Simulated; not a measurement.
# Nb started on a Sr site and Nb started on a Sr site, 6.27 Å apart on the ideal sites in rocksalt SrO, 64 atoms, charge 0

Computed with an electronic-structure code, DFT, PBEsol, PAW, plane waves.

Command:

```sh
dft run in.yaml --threads 8 --pin off --max-ram 118750MiB --runs-dir r --events-out ev --progress --plain --backend cuda --devices 0,
```

The input less its lattice and atoms:

```yaml
crystal:
  symmetry: { detect: false }
kpoints:
  mp_grid: { grid: [1, 1, 1], shift: [0.25, 0.25, 0.25] }
hamiltonian:
  xc: pbesol
scf:
  occupations: { method: fermi_dirac, width: 0.01 }
relax:
  f_tol: 0.03
  max_steps: 80
  escape_saddle: false
  adjacent_minimum: "off"
output:
  forces: true
  eigenvalues: true
  populations: true
```

Start:

```xyz
64
Lattice="10.2455 0.0000 0.0000 0.0000 10.2455 0.0000 0.0000 0.0000 10.2455" Properties=species:S:1:pos:R:3 pbc="T T T"
O     2.5362   10.2370    0.0094
O     2.5410   10.2305    5.1087
O     2.5578    5.1552    0.0224
O     2.5383    5.1186    5.1288
O     7.6827   10.2429    0.0022
O     7.6850    0.0116    5.1498
O     7.6805    5.1232    0.0015
O     7.6889    5.1033    5.1221
O    10.2451    2.5646   10.2141
O     0.0048    2.5835    5.1451
O     0.0144    7.6648    0.0325
O     0.0271    7.6716    5.1244
O     5.1027    2.5533   10.2090
O     5.1541    2.5699    5.1164
O     5.0669    7.6619   10.2077
O     5.1169    7.7047    5.1164
O     0.0391    0.0201    2.5645
O    10.2006    0.0179    7.6822
O     0.0045    5.1177    2.5477
O    10.1948    5.1621    7.6879
O     5.0873    0.0096    2.5648
O     5.0906   10.2272    7.7093
O     5.1311    5.0750    2.5493
O     5.1099    5.0989    7.6791
O     2.5551    2.5769    2.5623
O     2.5683    2.5655    7.6674
O     2.5861    7.6618    2.5587
O     2.5584    7.7139    7.6699
O     7.6859    2.5918    2.5792
O     7.6677    2.5384    7.6921
O     7.7286    7.6483    2.5573
O     7.6726    7.7093    7.7139
Sr    0.0001    0.0045   10.2161
Sr    0.0015    0.0167    5.0714
Sr   10.2365    5.1429   10.2426
Sr    0.0380    5.1330    5.1432
Sr    5.1468    0.0215    0.0057
Sr    5.1233    0.0256    5.1065
Sr    5.1108    5.0980    0.0090
Sr    2.5434    2.5826    5.1410
Sr    2.5851    7.6787   10.2443
Sr    2.5397    7.6761    5.1364
Sr    7.6773    2.5755    0.0112
Sr    7.6981    2.5402    5.1026
Sr    7.6809    7.7002   10.2380
Sr    7.6511    7.7104    5.1135
Sr    2.5363   10.1998    2.5578
Sr    2.5495   10.2409    7.6852
Sr    2.5299    5.1230    2.5641
Sr    2.5563    5.0908    7.6921
Sr    7.6806   10.2259    2.5900
Sr    7.6752    0.0242    7.6735
Sr    7.7145    5.0959    2.5322
Sr    7.6527    5.1061    7.6895
Sr   10.2093    2.5562    2.5539
Sr    0.0042    2.5514    7.6708
Sr   10.2349    7.6679    2.5652
Sr   10.2072    7.7242    7.6692
Sr    5.1042    2.5517    2.5983
Sr    5.1128    2.6060    7.6719
Sr    5.1148    7.7037    2.5695
Sr    5.1164    7.6734    7.6979
Nb    5.1579    5.1193    5.1448
Nb    2.5517    2.5764   10.2311
```

Steps:

```json
{"step": "start", "energy less the first (eV)": "0.000", "largest force component (eV/Å)": "1.279"}
{"step": "1", "energy less the first (eV)": "-1.921", "largest force component (eV/Å)": "0.672"}
{"step": "2", "energy less the first (eV)": "-2.636", "largest force component (eV/Å)": "0.299"}
{"step": "3", "energy less the first (eV)": "-2.704", "largest force component (eV/Å)": "0.172"}
{"step": "4", "energy less the first (eV)": "-2.734", "largest force component (eV/Å)": "0.066"}
{"step": "5", "energy less the first (eV)": "-2.739", "largest force component (eV/Å)": "0.044"}
{"step": "6", "energy less the first (eV)": "-2.740", "largest force component (eV/Å)": "0.065"}
{"step": "7", "energy less the first (eV)": "-2.745", "largest force component (eV/Å)": "0.028"}
{"step": "8", "energy less the first (eV)": "-2.745", "largest force component (eV/Å)": "0.028"}
```

A structure on the way, about -2.64 eV from the start:

```xyz
64
Lattice="10.2455 0.0000 0.0000 0.0000 10.2455 0.0000 0.0000 0.0000 10.2455" Properties=species:S:1:pos:R:3 pbc="T T T"
O     2.5710    0.3323   10.2364
O     2.5933    0.0329    5.1286
O     2.5743    4.8310   10.2340
O     2.8425    5.1076    5.1278
O     7.6815    0.0405    0.0278
O     7.6585   10.2415    5.1289
O     7.6553    5.1035   10.2441
O     7.3474    5.1248    5.1332
O     0.3356    2.5604   10.2446
O     0.0197    2.5825    5.1237
O     0.0083    7.6830    0.0046
O    10.2260    7.6571    5.1347
O     4.7997    2.5673    0.0102
O     5.0908    2.8739    5.1243
O     5.0941    7.6465    0.0044
O     5.1082    7.3635    5.1303
O    10.2338    0.0109    2.5526
O    10.2377    0.0125    7.6803
O    10.2358    5.1286    2.5876
O    10.2238    5.1297    7.6639
O     5.1253   10.2434    2.5813
O     5.1044   10.2425    7.6502
O     5.1133    5.1343    2.8514
O     5.1099    5.1302    7.3270
O     2.5582    2.5589    2.2523
O     2.5569    2.5605    8.0049
O     2.5715    7.6845    2.5328
O     2.5600    7.6878    7.7009
O     7.6893    2.5454    2.5317
O     7.6912    2.5606    7.7135
O     7.6823    7.6842    2.5635
O     7.6826    7.6708    7.6779
Sr    0.0499    0.0372   10.2375
Sr    0.0114   10.2397    5.1178
Sr    0.0382    5.0827   10.2435
Sr    0.0419    5.1161    5.1246
Sr    5.0708    0.0364   10.2411
Sr    5.1230    0.0082    5.1120
Sr    5.0728    5.0641   10.2368
Sr    2.5949    2.6205    5.1467
Sr    2.5529    7.6736   10.2417
Sr    2.5873    7.6402    5.1192
Sr    7.6721    2.5758   10.2435
Sr    7.6308    2.6041    5.1145
Sr    7.6715    7.6918   10.2391
Sr    7.6159    7.6355    5.1188
Sr    2.5659    0.0515    2.5201
Sr    2.5596    0.0408    7.7261
Sr    2.5939    5.0758    2.5633
Sr    2.5983    5.0780    7.6746
Sr    7.6710   10.2410    2.5646
Sr    7.6730   10.2395    7.6884
Sr    7.6229    5.1123    2.6033
Sr    7.6278    5.1171    7.6499
Sr    0.0584    2.5789    2.5125
Sr    0.0498    2.5679    7.7211
Sr    0.0010    7.6828    2.5639
Sr    0.0025    7.6896    7.6893
Sr    5.0727    2.6096    2.5569
Sr    5.0723    2.6102    7.6900
Sr    5.1102    7.6329    2.6105
Sr    5.1199    7.6456    7.6526
Nb    5.0492    5.0702    5.1621
Nb    2.6096    2.6260   10.2206
```

End:

```
O Sr Nb
1.0
    10.24549    0.00000    0.00000
     0.00000   10.24549    0.00000
     0.00000    0.00000   10.24549
O Sr Nb
32 30 2
Direct
  0.25068 0.03759 0.99897
  0.25267 0.00386 0.49920
  0.25076 0.47290 0.00043
  0.27613 0.49900 0.49953
  0.74879 0.00413 0.00004
  0.74556 0.00082 0.50003
  0.74568 0.49695 0.00073
  0.71267 0.49890 0.50090
  0.03660 0.25128 0.99890
  0.00306 0.25313 0.49917
  0.00354 0.74937 0.00000
  0.00010 0.74619 0.50002
  0.47217 0.25127 0.00035
  0.49827 0.27718 0.49961
  0.49630 0.74624 0.00071
  0.49815 0.71314 0.50086
  0.00069 0.00134 0.24956
  0.00086 0.00154 0.75045
  0.99914 0.49928 0.25275
  0.00053 0.49939 0.74766
  0.49879 0.99982 0.25270
  0.49877 0.00130 0.74753
  0.49736 0.49802 0.28069
  0.49936 0.50009 0.71830
  0.25168 0.25211 0.21918
  0.24949 0.25016 0.78072
  0.25029 0.75042 0.24717
  0.25024 0.74895 0.75248
  0.74981 0.25081 0.24728
  0.74818 0.25085 0.75246
  0.74829 0.74890 0.25044
  0.74803 0.74871 0.74959
  0.00376 0.00422 0.99989
  0.00016 0.00073 0.49984
  0.00252 0.49636 0.00003
  0.00643 0.49928 0.50000
  0.49568 0.00316 0.99989
  0.49885 0.00661 0.49995
  0.49554 0.49600 0.99993
  0.25354 0.25417 0.50051
  0.25020 0.74325 0.99994
  0.25328 0.74691 0.49993
  0.74284 0.25094 0.99995
  0.74634 0.25387 0.49992
  0.74883 0.74944 0.00006
  0.74517 0.74582 0.49996
  0.25057 0.00431 0.24659
  0.25066 0.00392 0.75313
  0.25321 0.49618 0.25008
  0.25395 0.49552 0.74986
  0.74898 0.00060 0.25013
  0.74871 0.00084 0.74991
  0.74531 0.49899 0.25338
  0.74564 0.49890 0.74676
  0.00373 0.25118 0.24671
  0.00325 0.25140 0.75300
  0.00010 0.74959 0.25002
  0.00031 0.74938 0.74998
  0.49572 0.25376 0.25004
  0.49492 0.25464 0.74997
  0.49845 0.74596 0.25340
  0.49821 0.74633 0.74681
  0.49453 0.49553 0.50063
  0.25417 0.25476 0.99931
```

The run converged.

Time: 11 s of wall time on one NVIDIA GB300 with 8 processor threads, on a host shared with other runs; peak host memory 1.9 GiB.

(1) How much energy did the relaxation gain, and which atom moved most?

The run had no spin, and a state with a moment may lie lower. The one k point has no symmetry partners, which can distort the end along one axis.

Answers

(1) 2.74 eV in 8 steps, from a start with small random displacements; atom 16 (O) moved 0.40 Å, the median atom 0.06 Å (drift of the whole cell removed).
